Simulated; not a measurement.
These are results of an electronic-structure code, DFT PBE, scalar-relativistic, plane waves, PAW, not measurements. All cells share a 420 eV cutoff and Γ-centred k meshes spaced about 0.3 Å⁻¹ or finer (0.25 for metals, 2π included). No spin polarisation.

These relaxed cells of Cu₃SbP₄ both derive from the zinc-blende structure, more or less distorted, and differ in how Cu and Sb are arranged on its sites.

Cell 1.

```cif
data_structure
_symmetry_space_group_name_H-M 'P-43m'
_symmetry_Int_Tables_number 215
_cell_length_a 5.3799
_cell_length_b 5.3799
_cell_length_c 5.3799
_cell_angle_alpha 90.000
_cell_angle_beta 90.000
_cell_angle_gamma 90.000
_cell_volume 155.71
loop_
_atom_site_label
_atom_site_type_symbol
_atom_site_symmetry_multiplicity
_atom_site_Wyckoff_symbol
_atom_site_fract_x
_atom_site_fract_y
_atom_site_fract_z
_atom_site_occupancy
Cu1 Cu 3 c 0.50000 0.50000 0.00000 1
Sb1 Sb 1 a 0.00000 0.00000 0.00000 1
P1 P 4 e 0.27155 0.27155 0.27155 1
```

Cell 2.

```cif
data_structure
_symmetry_space_group_name_H-M 'Pmm2'
_symmetry_Int_Tables_number 25
_cell_length_a 3.8514
_cell_length_b 7.6903
_cell_length_c 5.2496
_cell_angle_alpha 90.000
_cell_angle_beta 90.000
_cell_angle_gamma 90.000
_cell_volume 155.48
loop_
_atom_site_label
_atom_site_type_symbol
_atom_site_symmetry_multiplicity
_atom_site_Wyckoff_symbol
_atom_site_fract_x
_atom_site_fract_y
_atom_site_fract_z
_atom_site_occupancy
Cu1 Cu 2 h 0.50000 0.24076 0.25058 1
Cu2 Cu 1 a 0.00000 0.00000 0.72429 1
Sb1 Sb 1 b 0.00000 0.50000 0.77499 1
P1 P 2 g 0.00000 0.21485 0.02297 1
P2 P 1 c 0.50000 0.00000 0.50257 1
P3 P 1 d 0.50000 0.50000 0.45106 1
```

**Question.** Which ordering is lower in energy, and by how much?

**Answer.** Cell 1 (P-43m) is lower; cell 2 (Pmm2) lies 30 meV/atom higher. Cell 1, 19.5 Å³/atom, no gap on its mesh: Cu has 4 P at 2.27 Å; Sb is surrounded by 4 P at 2.53 Å; P has 3 Cu at 2.27 Å and 1 Sb at 2.53 Å. Cell 2, 19.4 Å³/atom, no gap on its mesh: around Cu on a site of symmetry m lie 4 P at 2.25–2.28 Å; Cu on a site of symmetry mm2 is surrounded by 4 P at 2.25–2.28 Å; around Sb lie 4 P at 2.55–2.57 Å; around P on a site of symmetry m lie 3 Cu at 2.28 Å and 1 Sb at 2.55 Å; 2 more sites not described.

Spin–orbit coupling, which can matter for Sb, is left out. With atoms moved at random, cell 1 came back. Cell 2 had no clear such test and can be a saddle point. Other orderings may lie lower.

Wall-clock times, where recorded: PBE phonon run, 3.9 min on 3 threads; PBE cell relaxation (2 runs, 8 atoms), 94 s to 13 min each on one thread. They ran on Arm Neoverse V1. Launch command of the longest: `dft run input.yaml --threads 1 --pin off --max-ram 2560MiB --backend cpu --events-out ev --progress --plain --runs-dir out`. This isn't a like-for-like benchmark. The hosts were shared, so the times are rough. The program was a development build.
